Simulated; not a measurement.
Stability test of a Li₃C₂ cell

These are results of an electronic-structure code, DFT PBE, scalar-relativistic, plane waves, PAW, not measurements. Settings: cutoff 420 eV, Γ-centred mesh 12×12×12 on the computed 10-atom cell, Gaussian smearing of 0.10 eV; no spin polarisation.

The cell below (10 atoms, R-3c (No. 167)) is relaxed within its symmetry. It is a trial structure, and others of Li₃C₂ can lie lower.

```yaml
crystal:
  lattice:
    - [2.64571, 1.52750, 4.56199]
    - [-2.64571, 1.52750, 4.56199]
    - [0.00000, -3.05501, 4.56199]
  atoms:
    - { symbol: Li, position: [0.65754, 0.84246, 0.25000] }
    - { symbol: Li, position: [0.25000, 0.65754, 0.84246] }
    - { symbol: Li, position: [0.84246, 0.25000, 0.65754] }
    - { symbol: Li, position: [0.34246, 0.15754, 0.75000] }
    - { symbol: Li, position: [0.75000, 0.34246, 0.15754] }
    - { symbol: Li, position: [0.15754, 0.75000, 0.34246] }
    - { symbol: C, position: [0.29692, 0.29692, 0.29692] }
    - { symbol: C, position: [0.20308, 0.20308, 0.20308] }
    - { symbol: C, position: [0.70308, 0.70308, 0.70308] }
    - { symbol: C, position: [0.79692, 0.79692, 0.79692] }
```

For the test it was strained at random by about 1.5 %, the atoms were moved at random (σ = 0.05 Å), and all was relaxed without symmetry on a coarse k mesh with 0.1 eV smearing.

The k mesh leaves about 4 meV/atom of noise in metals.

What happens?

It returns to R-3c (No. 167), within 1 meV/atom of the start's energy. No instability shows in this cell, though one random start can't exclude a very soft mode.

Cost: 3 runs of about 4.6 core-minutes in all, on Arm Neoverse V2 (shared hosts).